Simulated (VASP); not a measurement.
# TaN (a cell with a defect) in VASP: relaxation of cell and atoms with LDA

Aim: the relaxation of cell and atoms of TaN (a cell with a defect) with LDA.

All numbers are computed with VASP 6.6.1; they aren't measurements. Logs are shortened: lines on timing, memory, paths and dates and some standing lists are left out, and cuts for length are marked.

**1. The structure**

The cell holds a defect, 6 atoms: a = 4.400 Å, b = 4.400 Å, c = 4.400 Å, α = 90.00°, β = 90.00°, γ = 90.00°.

The cell was built by a generator and needn't be a form met in nature.

**2. Relaxation of cell and atoms, LDA**

Contents of INCAR:

```
SYSTEM = TaN
ALGO = Normal
EDIFF = 1E-6
EDIFFG = -0.005
ENCUT = 600
GGA = CA
IBRION = 2
ISIF = 3
ISMEAR = 1
KPAR = 4
LASPH = .True.
LCHARG = .False.
LREAL = .False.
LWAVE = .False.
NELM = 80
NSW = 60
PREC = Accurate
SIGMA = 0.2
```

Contents of KPOINTS:

```
k-points
0
Gamma
  10 10 10
  0 0 0
```

Contents of POSCAR:

```
TaN
1.0
    4.4000000000      0.0000000000      0.0000000000
    0.0000000000      4.4000000000      0.0000000000
    0.0000000000      0.0000000000      4.4000000000
Ta N
3 3
Direct
    0.0000000000      0.5000000000      0.5000000000
    0.5000000000      0.0000000000      0.5000000000
    0.5000000000      0.5000000000      0.0000000000
    0.5000000000      0.0000000000      0.0000000000
    0.0000000000      0.5000000000      0.0000000000
    0.0000000000      0.0000000000      0.5000000000
```

Potentials or basis: VASP PAW LDA potentials, release 64 (Ta_pv, N).

Command:

```
$ cat potpaw_LDA.64/Ta_pv/POTCAR potpaw_LDA.64/N/POTCAR > POTCAR
$ mpirun -np 4 vasp_std > vasp.out
```

OUTCAR:

```text
SYSTEM = TaN
   EDIFF = 1E-6
   EDIFFG = -0.005
   ENCUT = 600
   GGA = CA
   IBRION = 2
   ISIF = 3
   ISMEAR = 1
   LASPH = .True.
   LREAL = .False.
   NELM = 80
   NSW = 60
   PREC = Accurate

 ion  position               nearest neighbor table
   1  0.000  0.500  0.500-   5 2.20   6 2.20   5 2.20   6 2.20   3 3.11   2 3.11   2 3.11   3 3.11
                             2 3.11   3 3.11   3 3.11   2 3.11
   2  0.500  0.000  0.500-   4 2.20   6 2.20   4 2.20   6 2.20   3 3.11   1 3.11   1 3.11   3 3.11
                             3 3.11   1 3.11   3 3.11   1 3.11
   3  0.500  0.500  0.000-   4 2.20   5 2.20   4 2.20   5 2.20   1 3.11   2 3.11   2 3.11   1 3.11
                             2 3.11   1 3.11   2 3.11   1 3.11
   4  0.500  0.000  0.000-   2 2.20   3 2.20   2 2.20   3 2.20
   5  0.000  0.500  0.000-   1 2.20   3 2.20   1 2.20   3 2.20
   6  0.000  0.000  0.500-   1 2.20   2 2.20   1 2.20   2 2.20

  LATTYP: Found a simple cubic cell.
 ALAT       =     4.4000000000

  Lattice vectors:

 A1 = (   4.4000000000,   0.0000000000,   0.0000000000)
 A2 = (   0.0000000000,   4.4000000000,   0.0000000000)
 A3 = (   0.0000000000,   0.0000000000,   4.4000000000)

Analysis of symmetry for initial positions (statically):
=====================================================================
 Subroutine PRICEL returns:
 Original cell was already a primitive cell.

 Routine SETGRP: Setting up the symmetry group for a
 simple cubic supercell.

 Subroutine GETGRP returns: Found 48 space group operations
 (whereof 48 operations were pure point group operations)
 out of a pool of 48 trial point group operations.

The static configuration has the point symmetry O_h .

Analysis of symmetry for dynamics (positions and initial velocities):
=====================================================================
 Subroutine PRICEL returns:
 Original cell was already a primitive cell.

 Routine SETGRP: Setting up the symmetry group for a
 simple cubic supercell.

 Subroutine GETGRP returns: Found 48 space group operations
 (whereof 48 operations were pure point group operations)
 out of a pool of 48 trial point group operations.

The dynamic configuration has the point symmetry O_h .

 Subroutine INISYM returns: Found 48 space group operations
 (whereof 48 operations are pure point group operations),
 and found     1 'primitive' translations

----------------------------------------------------------------------------------------

                                     Primitive cell

  volume of cell :      85.1840

  direct lattice vectors                    reciprocal lattice vectors
     4.400000000  0.000000000  0.000000000     0.227272727  0.000000000  0.000000000
     0.000000000  4.400000000  0.000000000     0.000000000  0.227272727  0.000000000
     0.000000000  0.000000000  4.400000000     0.000000000  0.000000000  0.227272727

  length of vectors
     4.400000000  4.400000000  4.400000000     0.227272727  0.227272727  0.227272727

  position of ions in fractional coordinates (direct lattice)
     0.000000000  0.500000000  0.500000000
     0.500000000  0.000000000  0.500000000
     0.500000000  0.500000000  0.000000000
     0.500000000  0.000000000  0.000000000
     0.000000000  0.500000000  0.000000000
     0.000000000  0.000000000  0.500000000

  ion indices of the primitive-cell ions
   primitive index   ion index
                 1           1
                 2           2
                 3           3
                 4           4
                 5           5
                 6           6

----------------------------------------------------------------------------------------

 KPOINTS: k-points

Automatic generation of k-mesh.
 Grid dimensions read from file:
 generate k-points for:   10   10   10

 Generating k-lattice:

  Cartesian coordinates                     Fractional coordinates (reciprocal lattice)
     0.022727273  0.000000000  0.000000000     0.100000000  0.000000000  0.000000000
     0.000000000  0.022727273  0.000000000     0.000000000  0.100000000  0.000000000
     0.000000000  0.000000000  0.022727273     0.000000000  0.000000000  0.100000000

  Length of vectors
     0.022727273  0.022727273  0.022727273

  Shift w.r.t. Gamma in fractional coordinates (k-lattice)
     0.000000000  0.000000000  0.000000000

 Subroutine IBZKPT returns following result:
 ===========================================

 Found     56 irreducible k-points:

 Following reciprocal coordinates:
            Coordinates               Weight
  0.000000  0.000000  0.000000      1.000000
  0.100000  0.000000  0.000000      6.000000
  0.200000  0.000000  0.000000      6.000000
  0.300000  0.000000  0.000000      6.000000
  0.400000  0.000000  0.000000      6.000000
  0.500000  0.000000  0.000000      3.000000
[... 16 lines left out ...]
  0.200000  0.100000  0.100000     24.000000
  0.300000  0.100000  0.100000     24.000000
 [... further k-points ...]
   k-points           NKPTS =     56   k-points in BZ     NKDIM =     56   number of bands    NBANDS=     28
   number of dos      NEDOS =    301   number of ions     NIONS =      6
   total plane-waves  NPLWV =  46656
   dimension x,y,z NGX =    36 NGY =   36 NGZ =   36
   dimension x,y,z NGXF=    72 NGYF=   72 NGZF=   72
   ions per type =               3   3
   NGX,Y,Z   is equivalent  to a cutoff of  13.60, 13.60, 13.60 a.u.
   NGXF,Y,Z  is equivalent  to a cutoff of  27.20, 27.20, 27.20 a.u.
 SYSTEM =  TaN
   PREC   = accura    normal or accurate (medium, high low for compatibility)
   ISTART =      0    job   : 0-new  1-cont  2-samecut
   ICHARG =      2    charge: 1-file 2-atom 10-const
   ISPIN  =      1    spin polarized calculation?
   LNONCOLLINEAR =      F non collinear calculations
   LSORBIT =      F    spin-orbit coupling
   LASPH  =      T    aspherical Exc in radial PAW
   ENCUT  =  600.0 eV  44.10 Ry    6.64 a.u.   8.79  8.79  8.79*2*pi/ulx,y,z
   NELM   =     80;   NELMIN=  2; NELMDL= -5     # of ELM steps
   EDIFF  = 0.1E-05   stopping-criterion for ELM
   LREAL  =      F    real-space projection
   EDIFFG = -.5E-02   stopping-criterion for IOM
   NSW    =     60    number of steps for IOM
   IBRION =      2    ionic relax: 0-MD 1-quasi-New 2-CG
   NFREE  =      1    steps in history (QN), initial steepest desc. (CG)
   ISIF   =      3    stress and relaxation
   ISYM   =      2    0-nonsym 1-usesym 2-fastsym
   POTIM  = 0.5000    time-step for ionic-motion
   TEBEG  =    0.0;   TEEND  =   0.0 temperature during run
   PSTRESS=    0.0 pullay stress
   NELECT =      48.0000    total number of electrons
   NUPDOWN=      -1.0000    fix difference up-down
   EMIN   =  10.00;   EMAX   =-10.00  energy-range for DOS
   EFERMI =   0.00;   METHOD = LEGACY
   ISMEAR =     1;   SIGMA  =   0.20  broadening in eV -4-tet -1-fermi 0-gaus
   EFERMI_NEDOS =   21; number of points for ismear=-14 and -15
   IALGO  =     38    algorithm
   IMIX   =      4    mixing-type and parameters
     AMIX     =   0.40;   BMIX     =  1.00
     AMIX_MAG =   1.60;   BMIX_MAG =  1.00
  volume/ion in A,a.u.               =      14.20        95.81
  Fermi-wavevector in a.u.,A,eV,Ry     =   1.352184  2.555258 24.876926  1.828402
  Thomas-Fermi vector in A             =   2.479544
   LORBIT       =      0    0 simple, 1 ext, 2 COOP (PROOUT), +10 PAW based schemes
   GGA     = CA    functional components
   LHFCALC =     F    Hartree Fock is set to
   AEXX    =    0.0000 exact exchange contribution
   IVDW    =     0    specifies the selected vdW correction
   LEPSILON=     F    determine dielectric tensor
   LRPA    =     F    only Hartree local field effects (RPA)
 conjugate gradient relaxation of ions
 non-spin polarized calculation
 Methfessel and Paxton  Order N= 1 SIGMA  =   0.20
  energy-cutoff  :      600.00
  volume of cell :       85.18
 maximum number of plane-waves:      2897
 NGX is ok and might be reduce to    36
   NGX = 17   NGY = 17   NGZ = 17

--------------------------------------- Ionic step        1  -------------------------------------------

 number of electron      48.0000019 magnetization

 Free energy of the ion-electron system (eV)
  ---------------------------------------------------
  ext. energy  EPLUGINS =         0.00000000
  ---------------------------------------------------
  free energy    TOTEN  =       -69.56558018 eV

  energy without entropy =      -69.56450749  energy(sigma->0) =      -69.56522262

------------------------ aborting loop because EDIFF is reached ----------------------------------------

  FORCE on cell =-STRESS in cart. coord.  units (eV):
  Direction    XX          YY          ZZ          XY          YZ          ZX
  --------------------------------------------------------------------------------------
  -------------------------------------------------------------------------------------
  Total      -17.4331390    -17.4331390    -17.4331390      0.0000000      0.0000000     -0.0000000
  in kB     -327.8899813   -327.8899813   -327.8899813      0.0000000      0.0000000     -0.0000000
  external PRESSURE =    -327.8899813 kB  Pullay stress =       0.0000000 kB
[... 145 lines left out ...]
  energy  without entropy=      -70.8949411219  energy(sigma->0) =      -70.89684543

--------------------------------------- Ionic step        5  -------------------------------------------

 number of electron      48.0000006 magnetization

 Free energy of the ion-electron system (eV)
  ---------------------------------------------------
  ext. energy  EPLUGINS =         0.00000000
  ---------------------------------------------------
  free energy    TOTEN  =       -70.89970252 eV

  energy without entropy =      -70.89694787  energy(sigma->0) =      -70.89878430

 E-fermi :   5.3659     XC(G=0): -12.7121

 val. band max:        5.3611004256   @ k =   0.4000   0.4000   0.3000
 cond. band min:       5.3860899606   @ k =   0.5000   0.4000   0.1000
 fundamental gap:      0.0249895349
 Fermi energy:         5.3659230387

 k-point     1 :       0.0000    0.0000    0.0000
  band No.  band energies     occupation
      1     -28.9730      2.00000
      2     -28.9730      2.00000
      3     -28.9730      2.00000
      4     -28.5520      2.00000
      5     -28.5520      2.00000
      6     -28.5520      2.00000
[... 733 lines left out ...]
     27       7.3773     -0.00000
     28       8.6011     -0.00000

 [... further k-points ...]

------------------------ aborting loop because EDIFF is reached ----------------------------------------

  FORCE on cell =-STRESS in cart. coord.  units (eV):
  Direction    XX          YY          ZZ          XY          YZ          ZX
  --------------------------------------------------------------------------------------
  -------------------------------------------------------------------------------------
  Total       -0.0064243     -0.0064243     -0.0064243      0.0000000      0.0000000      0.0000000
  in kB       -0.1396505     -0.1396505     -0.1396505      0.0000000      0.0000000      0.0000000
  external PRESSURE =      -0.1396505 kB  Pullay stress =       0.0000000 kB
[... 21 lines left out ...]
  FREE ENERGIE OF THE ION-ELECTRON SYSTEM (eV)
  ---------------------------------------------------
  free  energy   TOTEN  =       -70.8997025181 eV

  energy  without entropy=      -70.8969478712  energy(sigma->0) =      -70.89878430

 reached required accuracy - stopping structural energy minimisation
```

Run time: 2.6 min. Hardware: 4 MPI ranks of Intel Xeon Platinum 8175M at 2.50GHz (Skylake/Cascade Lake), shared host; peak memory 0.28 GiB.

What came out:

```
Free energy                            : -70.8997 eV
Relaxed volume                         : 12.28 Å³/atom
Relaxed cell                           : a = 4.193 Å, b = 4.193 Å, c = 4.193 Å, α = 90.00°, β = 90.00°, γ = 90.00°
Space group after relaxing (to 0.05 Å) : Pm-3m (No. 221)
Energy gained by relaxing              : 222.4 meV/atom
Ionic steps                            : 5
Pressure after relaxing                : 0.0 GPa
Band gap on the k mesh                 : none (metal or under the smearing width)
```

The path:
```tsv
step	energy change (eV)	largest force (eV/Å)	pressure (GPa)	volume (Å³)
1	0.0000	0.0000	-32.79	85.18
2	7.0845	0.0000	178.63	54.15
3	-1.3151	0.0000	-4.90	74.92
4	-1.3322	0.0000	-1.56	74.08
5	-1.3341	0.0000	-0.01	73.70
```

Final structure:
```xyz
6
Lattice="4.1927 0.0000 0.0000 0.0000 4.1927 0.0000 0.0000 0.0000 4.1927" Properties=species:S:1:pos:R:3 pbc="T T T"
Ta    0.0000    2.0964    2.0964
Ta    2.0964    0.0000    2.0964
Ta    2.0964    2.0964    0.0000
N     2.0964    0.0000    0.0000
N     0.0000    2.0964    0.0000
N     0.0000    0.0000    2.0964
```
